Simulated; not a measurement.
**ScPd3 (element-swapped structure): how the settings move a single-point run**

How sensitive is a single-point run of ScPd3 (element-swapped structure) to its settings? A reference run comes first, then four runs with altered input.

Computed with an electronic-structure code (reference: DFT r2SCAN, plane waves, PAW, scalar-relativistic, no spin polarisation, unless a step's input says otherwise).

## Step 1: The starting structure

The structure is cubic, space group Pm-3m (No. 221). Conventional cell: a = 3.998 Å, b = 3.998 Å, c = 3.998 Å, α = 90.00°, β = 90.00°, γ = 90.00°. Around Pd (site symmetry 4/mmm) lie 8 Pd at 2.83 Å and 4 Sc at 2.83 Å. Sc (site symmetry m-3m) is surrounded by 12 Pd at 2.83 Å.

Structure file:

```cif
data_structure
_symmetry_space_group_name_H-M 'P 1'
_symmetry_Int_Tables_number 1
_cell_length_a 3.9983
_cell_length_b 3.9983
_cell_length_c 3.9983
_cell_angle_alpha 90.000
_cell_angle_beta 90.000
_cell_angle_gamma 90.000
_cell_volume 63.92
loop_
_atom_site_label
_atom_site_type_symbol
_atom_site_fract_x
_atom_site_fract_y
_atom_site_fract_z
_atom_site_occupancy
Pd1 Pd 0.00000 0.50000 0.50000 1
Pd2 Pd 0.50000 0.00000 0.50000 1
Pd3 Pd 0.50000 0.50000 0.00000 1
Sc1 Sc 0.00000 0.00000 0.00000 1
```

## Step 2: The reference run

Input file input.yaml:

```yaml
crystal:
  lattice:
    - [3.998316, 0.0, 0.0]
    - [0.0, 3.998316, 0.0]
    - [0.0, 0.0, 3.998316]
  atoms:
    - { symbol: Pd, position: [0.0, 0.5, 0.5] }
    - { symbol: Pd, position: [0.5, 0.0, 0.5] }
    - { symbol: Pd, position: [0.5, 0.5, 0.0] }
    - { symbol: Sc, position: [0.0, 0.0, 0.0] }
  symmetry: { tolerance: 0.0003 }
kpoints:
  mp_grid: { grid: [5, 5, 5], shift: [0, 0, 0] }
magnetization:
  spin_polarized: false
scf:
  occupations: { method: fermi_dirac, width: 0.0907 }
hamiltonian:
  pseudopotentials: { kind: paw }
  xc: r2scan
basis:
  ecutwfc: 500
output:
  forces: true
  stress: true
  eigenvalues: true
  write_density: true
  write_potential: true
  elf: true
  volumetric_format: npy
```

The run is started by

```bash
$ dft run input.yaml --threads 1 --pin off --max-ram 2560MiB --backend cpu --events-out ev --progress --plain --runs-dir out
```

## Step 3: Changing settings: occupations.method gaussian, occupations.width 0.01

Edit input.yaml of step 2 so:

```diff
@@ -16,3 +16,3 @@
 scf:
-  occupations: { method: fermi_dirac, width: 0.0907 }
+  occupations: { method: gaussian, width: 0.01 }
 hamiltonian:
```

## Step 4: Changed: preconditioner kerker_dos, scf.algorithm direct_min

Edit input.yaml of step 2 so:

```diff
@@ -17,2 +17,4 @@
   occupations: { method: fermi_dirac, width: 0.0907 }
+  mixing: { preconditioner: kerker_dos }
+  algorithm: direct_min
 hamiltonian:
@@ -26,5 +28 @@
   eigenvalues: true
-  write_density: true
-  write_potential: true
-  elf: true
-  volumetric_format: npy
```

## Step 5: Changed: scf.algorithm density_mixing, hubbard.sites [{species: Sc, l: d, u_eff: 2.0}], hubbard.double_counting fll

Edit input.yaml of step 2 so:

```diff
@@ -17,2 +17,3 @@
   occupations: { method: fermi_dirac, width: 0.0907 }
+  algorithm: density_mixing
 hamiltonian:
@@ -20,2 +21,3 @@
   xc: r2scan
+  hubbard: { sites: [{ species: Sc, l: d, u_eff: 2.0 }], double_counting: fll }
 basis:
@@ -26,5 +28 @@
   eigenvalues: true
-  write_density: true
-  write_potential: true
-  elf: true
-  volumetric_format: npy
```

## Step 6: Changing settings: ecutwfc 58.8 Ry

Edit input.yaml of step 2 so:

```diff
@@ -21,3 +21,3 @@
 basis:
-  ecutwfc: 500
+  ecutwfc: "58.8 Ry"
 output:
@@ -26,5 +26 @@
   eigenvalues: true
-  write_density: true
-  write_potential: true
-  elf: true
-  volumetric_format: npy
```

Q: Predict the outcome of this session. Wanted: for each run, ending; energy change; pressure; gap; force.

As calculated:

| run | ending | energy change | pressure (GPa) | gap (eV) | force (eV/Å) | cycles | time |
| --- | --- | --- | --- | --- | --- | --- | --- |
| reference | converged | 0 | -3.2 | 0.00 | 0.00 | 8 | 4 s |
| 1: occupations.method gaussian, occupations.width 0.01 | converged | +1.8 meV/atom (σ→0) | -3.2 | 0.00 | 0.00 | 8 | 2.6 s |
| 2: preconditioner kerker_dos, scf.algorithm direct_min | converged | 0.0 meV/atom | -3.2 | 0.00 | 0.00 | 6 | 7.2 s |
| 3: scf.algorithm density_mixing, hubbard.sites [{species: Sc, l: d, u_eff: 2.0}], hubbard.double_counting fll | converged | +388.0 meV/atom (U changed: no physical gain or loss) | -1.1 | 0.00 | 0.00 | 11 | 3.3 s |
| 4: ecutwfc 58.8 Ry | converged | -5.5 meV/atom | -3.2 | 0.00 | 0.00 | 8 | 4 s |

Times don't compare one to one where runs were asked for different outputs or read a saved state (see the inputs); cycles may leave out searches for a lower state.

Residual by cycle in the longest SCF loop of each run; runs are numbered as in the table. The quantity is the density residual dr2, in eV.

```
cycle  reference   run 1   run 2    run 3   run 4
    1      0.426   0.574   0.425      168   0.428
    2     0.0239   0.167  0.0176     16.6  0.0239
    3     0.0103   0.013  1.8e-4     4.74  0.0104
    4      0.001  4.9e-4  1.6e-6    0.393  4.9e-4
    5     1.1e-4  8.1e-5  1.8e-7   0.0342  9.5e-5
    6     5.7e-6  4.6e-6  4.8e-9  0.00902  1.3e-5
    7     4.7e-8  5.8e-7       -  0.00152  4.1e-7
    8     4.0e-9  1.4e-8       -   3.2e-4  1.1e-8
    9          -       -       -   2.2e-5       -
   10          -       -       -   2.0e-8       -
   11          -       -       -   1.9e-9       -
```

What this shows: A changed U is a change of model: its shifts are not errors of convergence.

Caveats on the reference run: it is run without spin, though an odd electron count or open d shells could carry moments; its mesh is coarse for a cell with so small a gap or none; the structure is made up and not relaxed.

Timing: 5 timed runs behind this (inputs of 4 atoms) took 2.6 to 7.2 s of wall time each (median 4 s), on one thread of Intel Xeon 6975P-C (Granite Rapids). The hosts were shared, and the program was a development build.
